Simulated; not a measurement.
# CsI: a single-point run

Wanted: a converged single-point run for CsI, and a check of what comes out. The structure is shown as the input types it.

Computed with an electronic-structure code (density functional or hybrid calculation with the settings of its input, plane waves (as first typed), unless a step's input says otherwise).

1 further run of the same task is left out (it didn't finish).

## 1. The starting structure

The structure is cubic, space group Pm-3m (No. 221). The conventional cell has a = 4.608 Å, b = 4.608 Å, c = 4.608 Å, α = 90.00°, β = 90.00°, γ = 90.00°. Cs (site symmetry m-3m) is surrounded by 8 I at 3.99 Å. I (site symmetry m-3m) is surrounded by 8 Cs at 3.99 Å.

Structure file:

```
CELL_PARAMETERS angstrom
4.60814 0.00000 0.00000
0.00000 4.60814 0.00000
0.00000 0.00000 4.60814
ATOMIC_POSITIONS crystal
Cs 0.00000 0.00000 0.00000
I 0.50000 0.50000 0.50000
```

## 2. The run

File input.yaml:

```yaml
crystal:
  lattice:
    - [4.6081405142, 0.0, 0.0]
    - [0.0, 4.6081405142, 0.0]
    - [0.0, 0.0, 4.6081405142]
  atoms:
    - { symbol: Cs, position: [0.0, 0.0, 0.0] }
    - { symbol: I, position: [0.5, 0.5, 0.5] }
kpoints:
  mp_grid: { grid: [4, 4, 4] }
hamiltonian:
  xc: pbe
scf:
  occupations: { method: fixed }
  n_extra_bands: 4
  convergence: { dr2_threshold: 0.01 }
  max_iter: 78
output:
  forces: true
  stress: true
  eigenvalues: true
```

Started as:

```console
$ dft run input.yaml --threads 4 --pin off --max-ram 3686MiB --backend cpu --events-out ev --progress --plain --runs-dir out
```

What happens when this is run?

This run ends as converged, with warnings (force scf threshold loose, stress scf threshold loose). Its log warns: «scf.convergence.dr2_threshold = 1e-2 eV is looser than this run's default, which is 1e-7 eV or tighter. The error in the forces grows as the threshold's square root ...»

The threshold asked is loose, but the program put off the close and ended at dr2 = 4.8e-10, so little accuracy was lost here.

To check: delete scf.convergence.dr2_threshold (the default then holds).

Cost: of two timed runs behind this (inputs of 2 atoms), the shorter needed 0.95 s of wall time and the longer 1.2 s, on 4 threads of Arm Neoverse N1. Of these: PBE single point, 1.2 s. The hosts were shared with other jobs. The program was a development build.
